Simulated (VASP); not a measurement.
A run of VASP 6.6.1 is set up as follows.

Contents of POSCAR:

```
LaN
1.0
    0.0000000000      2.8068824755      2.5471147378
    2.8068824755      0.0000000000      2.5471147378
    2.8068824755      2.8068824755      0.0000000000
La N
1 1
Direct
    0.0000000000      0.0000000000      0.0000000000
    0.5000000000      0.5000000000      0.5000000000
```

File INCAR.step1:

```
SYSTEM = LaN
PREC     = Accurate       ! precision mode
ENCUT    = 520            ! plane-wave cutoff, eV
ISMEAR   = -1             ! smearing method
SIGMA    = 0.02           ! smearing width, eV
LREAL    = .FALSE.        ! projectors in reciprocal space
LASPH    = .TRUE.         ! aspherical terms in the spheres
NELM     = 100            ! most SCF steps
NBANDS   = 15             ! bands
GGA      = PE             ! functional
ALGO     = Normal         ! electronic algorithm
EDIFF    = 1E-4           ! SCF threshold, eV
LWAVE    = .TRUE.         ! write WAVECAR
LCHARG   = .FALSE.        ! write CHGCAR
```

INCAR.step2

```
SYSTEM = LaN
PREC     = Accurate       ! precision mode
ENCUT    = 520            ! plane-wave cutoff, eV
EDIFF    = 1E-7           ! SCF threshold, eV
ISMEAR   = -1             ! smearing method
SIGMA    = 0.02           ! smearing width, eV
LREAL    = .FALSE.        ! projectors in reciprocal space
LASPH    = .TRUE.         ! aspherical terms in the spheres
NELM     = 100            ! most SCF steps
ALGO     = Normal         ! electronic algorithm
ISIF     = 2              ! what is computed and relaxed
LWAVE    = .FALSE.        ! write WAVECAR
LCHARG   = .TRUE.         ! write CHGCAR
METAGGA  = R2SCAN         ! meta-GGA
LMIXTAU  = .TRUE.       
LELF     = .TRUE.         ! ELF
LVHAR    = .TRUE.       
NBANDS   = 15             ! bands
ISTART   = 1
```

Contents of KPOINTS:

```
Automatic mesh
0
G
  8 8 8
  0 0 0
```

Potentials or basis: VASP PAW PBE potentials, release 64 (La, N).

Run with:

```bash
$ cat potpaw_PBE.64/La/POTCAR potpaw_PBE.64/N/POTCAR > POTCAR
$ cp INCAR.step1 INCAR
$ mpirun -np 1 vasp_std > vasp.out
$ cp INCAR.step2 INCAR
$ mpirun -np 1 vasp_std > vasp.out
```

(1) Predict the band gap on the k mesh.

(2) What does it give for the pressure?

Results:

(1) 0.10 eV, indirect (least direct gap 0.14 eV).

(2) -6.6 GPa.

Caveat: the PAW data sets were made with another functional, which shifts forces and pressure a little; spin-orbit coupling is left out, which moves the levels of the heavy elements.

Time and hardware: the r2SCAN single point behind this (2 atoms in its input) needed 2.2 min of wall time on one MPI rank of AMD EPYC 9R45 (Zen 5). The host was shared with other jobs.
